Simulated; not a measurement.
# Is this CaBr₂ structure stable?

The cell was found from a structure generator's guess, not taken from experiment.

Theory: DFT PBE, scalar-relativistic, plane waves, PAW. Settings of the last relaxation (6-atom cell): 420 eV, 6×6×6 k points, Gaussian smearing of 0.02 eV, no spin polarisation.

```cif
data_structure
_symmetry_space_group_name_H-M 'I4_1/amd:1'
_symmetry_Int_Tables_number 141
_cell_length_a 5.7892
_cell_length_b 5.7892
_cell_length_c 13.2957
_cell_angle_alpha 90.000
_cell_angle_beta 90.000
_cell_angle_gamma 90.000
_cell_volume 445.60
loop_
_atom_site_label
_atom_site_type_symbol
_atom_site_symmetry_multiplicity
_atom_site_Wyckoff_symbol
_atom_site_fract_x
_atom_site_fract_y
_atom_site_fract_z
_atom_site_occupancy
Ca1 Ca 4 a 0.00000 0.00000 0.00000 1
Br1 Br 8 e 0.50000 0.50000 0.28111 1
```

Energies over the elements count from the elements' standard structures at the same level, with no fitted energy shifts. The references include crystalline Br.

Q: These tests were run: energy against the elements; phonons on a 2×2×2 q mesh; elastic tensor. What do they show?

A:

| test | result |
| --- | --- |
| energy against the elements | −2.039 eV/atom |
| phonons on a 2×2×2 q mesh | no imaginary mode on the mesh |
| elastic tensor | least eigenvalue 4 GPa |

It fails none of these tests. Other phases of the system weren't compared here, so this isn't yet thermodynamic stability.

The reference form of Br is held partly by dispersion forces, which this level lacks. The run for the phonons used a 6×6×6 k mesh. The run for the elastic tensor used a 6×6×6 k mesh.

Wall time of the runs, where recorded: PBE single point (6 atoms), 4.6 s; PBE cell relaxation (2 runs, 6 atoms), 23 to 87 s each; PBE elastic-constant run (6 atoms), 8.8 min; PBE phonon run, 38 min. They ran on one thread of Arm Neoverse V2. Launch command: `dft run input.yaml --threads 1 --pin off --max-ram 2560MiB --backend cpu --events-out ev --progress --plain --runs-dir out`. This isn't a like-for-like benchmark. The hosts were shared, and the program was a development build.
